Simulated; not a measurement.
How far is this CdHg5Se6 from the hull?

Computed with DFT PBE, scalar-relativistic, plane waves, PAW. Settings: cutoff 420 eV, Γ-centred meshes spaced at most about 0.3 Å⁻¹, and about 0.25 Å⁻¹ or finer for metals (2π included), Gaussian smearing. No spin polarisation.

The zero of energy is the elements' standard structures at the same level; no fitted shifts are applied. The references include crystalline Hg.

Temperature and zero-point effects are left out. For metals, differences of a few meV/atom aren't resolved. Spin–orbit coupling, which can matter for Hg, is left out. The reference form of Se is held partly by dispersion forces, which this level lacks.

The competitors are the elements and 9 reference phases of this chemical system (from databases or known types, among them Cd2Hg, Cd3Hg, CdHg, CdHg2, CdHg3, CdHgSe2, CdSe, CdSe2), relaxed at the same level; other known phases may be missing.

The candidate was reached from: Cd and Hg ordered on wurtzite sites.

```
Cd Hg Se
1.0
     4.41946    0.00000    0.00000
    -2.20973    3.82737    0.00000
     0.00000    0.00000   21.67289
Cd Hg Se
1 5 6
Direct
  0.33333 0.66667 0.49947
  0.66667 0.33333 0.99988
  0.66667 0.33333 0.33451
  0.66667 0.33333 0.66556
  0.33333 0.66667 0.16711
  0.33333 0.66667 0.83261
  0.66667 0.33333 0.12533
  0.66667 0.33333 0.45995
  0.66667 0.33333 0.79095
  0.33333 0.66667 0.29254
  0.33333 0.66667 0.62400
  0.33333 0.66667 0.95810
```

The lowest competing mixture at this composition:

```tsv
phase	space group	source	share of atoms	ΔE_f (eV/atom)
CdSe	F-43m (No. 216)	Materials Project	0.1667	-0.633
HgSe	F-43m (No. 216)	COD	0.8333	-0.219
```

Task: What are the hull's energy here, the candidate's formation energy and its margin?

Result: The hull lies at -0.288 eV/atom, the weighted sum of the last column. The candidate has -0.282 eV/atom, which is level with it within the noise. The candidate matches no cell in the subsets of the Crystallography Open Database and the Materials Project at hand.
